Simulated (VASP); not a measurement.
# BeH2 (I-43m) in VASP: a series of runs

Aim: see how the results for BeH2 move with the level of theory and the settings. Levels: PBE, r2SCAN. Tasks: single point.

Everything below comes from runs of VASP 6.6.1. Logs are shortened: lines on timing, memory, paths and dates and some standing lists are left out, and cuts for length are marked.

## Step 1: The structure

The structure is cubic, space group I-43m (No. 217). The conventional cell has a = 7.160 Å, b = 7.160 Å, c = 7.160 Å, α = 90.00°, β = 90.00°, γ = 90.00°. Be (site symmetry -4) is surrounded by 4 H at 1.43 Å. H (site symmetry m) is surrounded by 2 Be at 1.43 Å.

The cell was built by a generator and needn't be a form met in nature.

## Step 2: Single point, PBE

INCAR

```
SYSTEM = BeH2
  PREC = Accurate
  ENCUT = 520
  EDIFF = 1E-6
  ISMEAR = 0
  SIGMA = 0.02
  LREAL = Auto
  LASPH = .True.
  NELM = 100
  ALGO = Normal
  ISIF = 2
  LWAVE = .False.
  LCHARG = .False.
  GGA = PE
  NBANDS = 27
```

KPOINTS

```
regular mesh
0
Gamma
  6 6 6
  0 0 0
```

POSCAR

```
BeH2
1.0
   -3.5799452587      3.5799452587      3.5799452587
    3.5799452587     -3.5799452587      3.5799452587
    3.5799452587      3.5799452587     -3.5799452587
Be H
6 12
Direct
    0.2500000000      0.7500000000      0.5000000000
    0.5000000000      0.7500000000      0.2500000000
    0.2500000000      0.5000000000      0.7500000000
    0.7500000000      0.2500000000      0.5000000000
    0.5000000000      0.2500000000      0.7500000000
    0.7500000000      0.5000000000      0.2500000000
    0.2664672426      0.7103106060      0.2664672426
    0.2896893940      0.5561566366      0.5561566366
    0.4438433634      0.0000000000      0.7335327574
    0.0000000000      0.7335327574      0.4438433634
    0.4438433634      0.7335327574      0.0000000000
    0.7335327574      0.0000000000      0.4438433634
    0.5561566366      0.5561566366      0.2896893940
    0.0000000000      0.4438433634      0.7335327574
    0.2664672426      0.2664672426      0.7103106060
    0.5561566366      0.2896893940      0.5561566366
    0.7103106060      0.2664672426      0.2664672426
    0.7335327574      0.4438433634      0.0000000000
```

Potentials or basis: VASP PAW PBE potentials, release 64 (Be, H).

The run is started by

```sh
$ cat potpaw_PBE.64/Be/POTCAR potpaw_PBE.64/H/POTCAR > POTCAR
$ mpirun -np 1 vasp_std > vasp.out
```

OUTCAR:

```text
SYSTEM = BeH2
   PREC = Accurate
   ENCUT = 520
   EDIFF = 1E-6
   ISMEAR = 0
   LREAL = Auto
   LASPH = .True.
   NELM = 100
   ISIF = 2
   GGA = PE

 ion  position               nearest neighbor table
   1  0.250  0.750  0.500-   8 1.43   9 1.43   7 1.43  10 1.43
   2  0.500  0.750  0.250-   7 1.43  12 1.43  13 1.43  11 1.43
   3  0.250  0.500  0.750-   8 1.43  11 1.43  15 1.43  14 1.43
   4  0.750  0.250  0.500-  14 1.43  16 1.43  12 1.43  17 1.43
   5  0.500  0.250  0.750-  15 1.43  16 1.43  18 1.43   9 1.43
   6  0.750  0.500  0.250-  10 1.43  13 1.43  17 1.43  18 1.43
   7  0.266  0.710  0.266-   2 1.43   1 1.43
   8  0.290  0.556  0.556-   1 1.43   3 1.43
   9  0.444  0.000  0.734-   1 1.43   5 1.43
  10  0.000  0.734  0.444-   6 1.43   1 1.43
  11  0.444  0.734  0.000-   3 1.43   2 1.43
  12  0.734  0.000  0.444-   2 1.43   4 1.43
  13  0.556  0.556  0.290-   2 1.43   6 1.43
  14  0.000  0.444  0.734-   4 1.43   3 1.43
  15  0.266  0.266  0.710-   3 1.43   5 1.43
  16  0.556  0.290  0.556-   4 1.43   5 1.43
  17  0.710  0.266  0.266-   6 1.43   4 1.43
  18  0.734  0.444  0.000-   5 1.43   6 1.43

  LATTYP: Found a body centered cubic cell.
 ALAT       =     7.1598905174

  Lattice vectors:

 A1 = (  -3.5799452587,   3.5799452587,   3.5799452587)
 A2 = (   3.5799452587,  -3.5799452587,   3.5799452587)
 A3 = (   3.5799452587,   3.5799452587,  -3.5799452587)

Analysis of symmetry for initial positions (statically):
=====================================================================
 Subroutine PRICEL returns:
 Original cell was already a primitive cell.

 Routine SETGRP: Setting up the symmetry group for a
 body centered cubic supercell.

 Subroutine GETGRP returns: Found 24 space group operations
 (whereof 24 operations were pure point group operations)
 out of a pool of 48 trial point group operations.

The static configuration has the point symmetry T_d .

Analysis of symmetry for dynamics (positions and initial velocities):
=====================================================================
 Subroutine PRICEL returns:
 Original cell was already a primitive cell.

 Routine SETGRP: Setting up the symmetry group for a
 body centered cubic supercell.

 Subroutine GETGRP returns: Found 24 space group operations
 (whereof 24 operations were pure point group operations)
 out of a pool of 48 trial point group operations.

The dynamic configuration has the point symmetry T_d .

 Subroutine INISYM returns: Found 24 space group operations
 (whereof 24 operations are pure point group operations),
 and found     1 'primitive' translations

----------------------------------------------------------------------------------------

                                     Primitive cell

  volume of cell :     183.5224

  direct lattice vectors                    reciprocal lattice vectors
    -3.579945259  3.579945259  3.579945259     0.000000000  0.139666940  0.139666940
     3.579945259 -3.579945259  3.579945259     0.139666940  0.000000000  0.139666940
     3.579945259  3.579945259 -3.579945259     0.139666940  0.139666940  0.000000000

  length of vectors
     6.200647076  6.200647076  6.200647076     0.197518881  0.197518881  0.197518881

  position of ions in fractional coordinates (direct lattice)
     0.250000000  0.750000000  0.500000000
     0.500000000  0.750000000  0.250000000
     0.250000000  0.500000000  0.750000000
     0.750000000  0.250000000  0.500000000
     0.500000000  0.250000000  0.750000000
     0.750000000  0.500000000  0.250000000
[... 10 lines left out ...]
     0.710310606  0.266467243  0.266467243
     0.733532757  0.443843363  0.000000000

  ion indices of the primitive-cell ions
   primitive index   ion index
                 1           1
                 2           2
                 3           3
                 4           4
                 5           5
                 6           6
[... 10 lines left out ...]
                17          17
                18          18

----------------------------------------------------------------------------------------

 KPOINTS: regular mesh

Automatic generation of k-mesh.
 Grid dimensions read from file:
 generate k-points for:    6    6    6

 Generating k-lattice:

  Cartesian coordinates                     Fractional coordinates (reciprocal lattice)
     0.000000000  0.023277823  0.023277823     0.166666667  0.000000000  0.000000000
     0.023277823  0.000000000  0.023277823     0.000000000  0.166666667  0.000000000
     0.023277823  0.023277823  0.000000000     0.000000000  0.000000000  0.166666667

  Length of vectors
     0.032919813  0.032919813  0.032919813

  Shift w.r.t. Gamma in fractional coordinates (k-lattice)
     0.000000000  0.000000000  0.000000000

 Subroutine IBZKPT returns following result:
 ===========================================

 Found     16 irreducible k-points:

 Following reciprocal coordinates:
            Coordinates               Weight
  0.000000  0.000000  0.000000      1.000000
  0.166667  0.000000  0.000000     12.000000
  0.333333  0.000000  0.000000     12.000000
  0.500000  0.000000  0.000000      6.000000
  0.166667  0.166667  0.000000     24.000000
  0.333333  0.166667 -0.000000     48.000000
[... 8 lines left out ...]
  0.500000  0.500000  0.333333     12.000000
  0.500000  0.500000  0.500000      1.000000
   k-points           NKPTS =     16   k-points in BZ     NKDIM =     16   number of bands    NBANDS=     27
   number of dos      NEDOS =    301   number of ions     NIONS =     18
   total plane-waves  NPLWV = 110592
   dimension x,y,z NGX =    48 NGY =   48 NGZ =   48
   dimension x,y,z NGXF=    96 NGYF=   96 NGZF=   96
   ions per type =               6  12
   NGX,Y,Z   is equivalent  to a cutoff of  12.87, 12.87, 12.87 a.u.
   NGXF,Y,Z  is equivalent  to a cutoff of  25.74, 25.74, 25.74 a.u.
 SYSTEM =  BeH2
   PREC   = accura    normal or accurate (medium, high low for compatibility)
   ISTART =      0    job   : 0-new  1-cont  2-samecut
   ICHARG =      2    charge: 1-file 2-atom 10-const
   ISPIN  =      1    spin polarized calculation?
   LNONCOLLINEAR =      F non collinear calculations
   LSORBIT =      F    spin-orbit coupling
   LASPH  =      T    aspherical Exc in radial PAW
   ENCUT  =  520.0 eV  38.22 Ry    6.18 a.u.  11.53 11.53 11.53*2*pi/ulx,y,z
   NELM   =    100;   NELMIN=  2; NELMDL= -5     # of ELM steps
   EDIFF  = 0.1E-05   stopping-criterion for ELM
   LREAL  =      T    real-space projection
   EDIFFG = 0.1E-04   stopping-criterion for IOM
   NSW    =      0    number of steps for IOM
   IBRION =     -1    ionic relax: 0-MD 1-quasi-New 2-CG
   NFREE  =      0    steps in history (QN), initial steepest desc. (CG)
   ISIF   =      2    stress and relaxation
   ISYM   =      2    0-nonsym 1-usesym 2-fastsym
   POTIM  = 0.5000    time-step for ionic-motion
   TEBEG  =    0.0;   TEEND  =   0.0 temperature during run
   PSTRESS=    0.0 pullay stress
   NELECT =      24.0000    total number of electrons
   NUPDOWN=      -1.0000    fix difference up-down
   EMIN   =  10.00;   EMAX   =-10.00  energy-range for DOS
   EFERMI =   0.00;   METHOD = LEGACY
   ISMEAR =     0;   SIGMA  =   0.02  broadening in eV -4-tet -1-fermi 0-gaus
   EFERMI_NEDOS =   21; number of points for ismear=-14 and -15
   IALGO  =     38    algorithm
   IMIX   =      4    mixing-type and parameters
     AMIX     =   0.40;   BMIX     =  1.00
     AMIX_MAG =   1.60;   BMIX_MAG =  1.00
  volume/ion in A,a.u.               =      10.20        68.80
  Fermi-wavevector in a.u.,A,eV,Ry     =   0.830964  1.570294  9.394838  0.690501
  Thomas-Fermi vector in A             =   1.943771
   LORBIT       =      0    0 simple, 1 ext, 2 COOP (PROOUT), +10 PAW based schemes
   GGA     = PE    functional components
   LHFCALC =     F    Hartree Fock is set to
   AEXX    =    0.0000 exact exchange contribution
   IVDW    =     0    specifies the selected vdW correction
   LEPSILON=     F    determine dielectric tensor
   LRPA    =     F    only Hartree local field effects (RPA)
 non-spin polarized calculation
 Gauss-broadening in eV      SIGMA  =   0.02
  energy-cutoff  :      520.00
  volume of cell :      183.52
 maximum number of plane-waves:      4964
 NGX is ok and might be reduce to    48
   NGX = 23   NGY = 23   NGZ = 23

 number of electron      24.0000003 magnetization

 Free energy of the ion-electron system (eV)
  ---------------------------------------------------
  ext. energy  EPLUGINS =         0.00000000
  ---------------------------------------------------
  free energy    TOTEN  =       -63.96320689 eV

  energy without entropy =      -63.96320689  energy(sigma->0) =      -63.96320689

 E-fermi :  -3.1233     XC(G=0):  -6.7754

 val. band max:       -3.2059964865   @ k =   0.5000   0.5000   0.5000
 cond. band min:       2.0963762712   @ k =  -0.3333   0.3333   0.3333
 fundamental gap:      5.3023727577
 Fermi energy:        -3.1232599583

 k-point     1 :       0.0000    0.0000    0.0000
  band No.  band energies     occupation
      1      -9.3964      2.00000
      2      -6.3606      2.00000
      3      -6.3606      2.00000
      4      -6.3606      2.00000
      5      -5.9330      2.00000
      6      -5.9330      2.00000
[... 16 lines left out ...]
     23       6.9532      0.00000
     24       6.9532      0.00000

 k-point     2 :       0.1667    0.0000    0.0000
  band No.  band energies     occupation
      1      -9.2930      2.00000
      2      -6.9715      2.00000
      3      -6.5529      2.00000
      4      -6.4704      2.00000
      5      -5.6827      2.00000
      6      -5.4587      2.00000
[... 16 lines left out ...]
     23       6.5693      0.00000
     24       6.7004      0.00000

 k-point     3 :       0.3333    0.0000    0.0000
  band No.  band energies     occupation
      1      -8.9964      2.00000
      2      -7.7215      2.00000
      3      -6.7635      2.00000
      4      -6.6403      2.00000
      5      -5.3306      2.00000
      6      -5.1626      2.00000
[... 16 lines left out ...]
     23       6.6897      0.00000
     24       6.9761      0.00000

 k-point     4 :       0.5000    0.0000    0.0000
  band No.  band energies     occupation
      1      -8.6777      2.00000
      2      -8.2008      2.00000
      3      -6.8409      2.00000
      4      -6.7101      2.00000
      5      -5.2185      2.00000
      6      -5.1602      2.00000
[... 16 lines left out ...]
     23       6.6640      0.00000
     24       7.1370      0.00000

 k-point     5 :       0.1667    0.1667    0.0000
  band No.  band energies     occupation
      1      -9.0916      2.00000
      2      -7.4435      2.00000
      3      -7.0547      2.00000
      4      -6.2506      2.00000
      5      -5.6359      2.00000
      6      -5.1923      2.00000
[... 235 lines left out ...]
 k-point    14 :      -0.3333    0.3333    0.3333
  band No.  band energies     occupation
      1      -8.6238      2.00000
      2      -7.8635      2.00000
      3      -6.9391      2.00000
      4      -6.9391      2.00000
      5      -6.5403      2.00000
      6      -4.9185      2.00000
[... 16 lines left out ...]
     23       6.3788      0.00000
     24       6.3788      0.00000

 k-point    15 :       0.5000    0.5000    0.3333
  band No.  band energies     occupation
      1      -8.3106      2.00000
      2      -8.1182      2.00000
      3      -7.0328      2.00000
      4      -7.0130      2.00000
      5      -6.6838      2.00000
      6      -5.0281      2.00000
[... 16 lines left out ...]
     23       6.5802      0.00000
     24       6.7619      0.00000

 k-point    16 :       0.5000    0.5000    0.5000
  band No.  band energies     occupation
      1      -8.0883      2.00000
      2      -8.0883      2.00000
      3      -7.0880      2.00000
      4      -7.0880      2.00000
      5      -7.0880      2.00000
      6      -5.1037      2.00000
[... 16 lines left out ...]
     23       6.5353      0.00000
     24       6.9849      0.00000
 [bands above 24 left out]

------------------------ aborting loop because EDIFF is reached ----------------------------------------

  FORCE on cell =-STRESS in cart. coord.  units (eV):
  Direction    XX          YY          ZZ          XY          YZ          ZX
  --------------------------------------------------------------------------------------
  -------------------------------------------------------------------------------------
  Total       -0.0385422     -0.0385422     -0.0385422     -0.0000000      0.0000000     -0.0000000
  in kB       -0.3364789     -0.3364789     -0.3364789     -0.0000000      0.0000000     -0.0000000
  external PRESSURE =      -0.3364789 kB  Pullay stress =       0.0000000 kB

 VOLUME and BASIS-vectors are now :
 -----------------------------------------------------------------------------
  energy-cutoff  :      520.00
  volume of cell :      183.52
      direct lattice vectors                 reciprocal lattice vectors
    -3.579945259  3.579945259  3.579945259     0.000000000  0.139666940  0.139666940
     3.579945259 -3.579945259  3.579945259     0.139666940  0.000000000  0.139666940
     3.579945259  3.579945259 -3.579945259     0.139666940  0.139666940  0.000000000

 POSITION                                       TOTAL-FORCE (eV/Angst)
 -----------------------------------------------------------------------------------
      3.57995      0.00000      1.78997        -0.000000      0.000000      0.000000
      1.78997      0.00000      3.57995        -0.000000      0.000000      0.000000
      3.57995      1.78997      0.00000        -0.000000      0.000000      0.000000
      0.00000      3.57995      1.78997        -0.000000      0.000000      0.000000
      1.78997      3.57995      0.00000        -0.000000      0.000000      0.000000
      0.00000      1.78997      3.57995        -0.000000      0.000000      0.000000
[... 10 lines left out ...]
     -0.63500      2.54287      2.54287        -0.013999     -0.004161     -0.004161
     -1.03707      1.03707      4.21494        -0.004161      0.004161      0.013999
 -----------------------------------------------------------------------------------
    total drift:                                0.000001      0.000001      0.000001

  FREE ENERGIE OF THE ION-ELECTRON SYSTEM (eV)
  ---------------------------------------------------
  free  energy   TOTEN  =       -63.9632068881 eV

  energy  without entropy=      -63.9632068881  energy(sigma->0) =      -63.96320689
```

Wall time 1.9 min (1 thread of Intel Xeon Platinum 8259CL at 2.50GHz (Skylake/Cascade Lake), shared host); peak memory 0.34 GiB.

What came out:

* Free energy: -63.9632 eV
* Pressure: 0.0 GPa
* Largest force: 0.015 eV/Å
* Band gap on the k mesh: 5.30 eV, indirect (least direct gap 5.47 eV)

Forces on the atoms (eV/Å):
```
Be   0.000  0.000  0.000
Be   0.000  0.000  0.000
Be   0.000  0.000  0.000
Be   0.000  0.000  0.000
Be   0.000  0.000  0.000
Be   0.000  0.000  0.000
H   -0.004 -0.014 -0.004
H   -0.014  0.004  0.004
H    0.004  0.014 -0.004
H    0.014 -0.004  0.004
H    0.004 -0.004  0.014
H   -0.004  0.014  0.004
H    0.004  0.004 -0.014
H    0.014  0.004 -0.004
H   -0.004 -0.004 -0.014
H    0.004 -0.014  0.004
H   -0.014 -0.004 -0.004
H   -0.004  0.004  0.014
```

A k mesh can miss the band edges.

(Continued in part 2 of 2.)
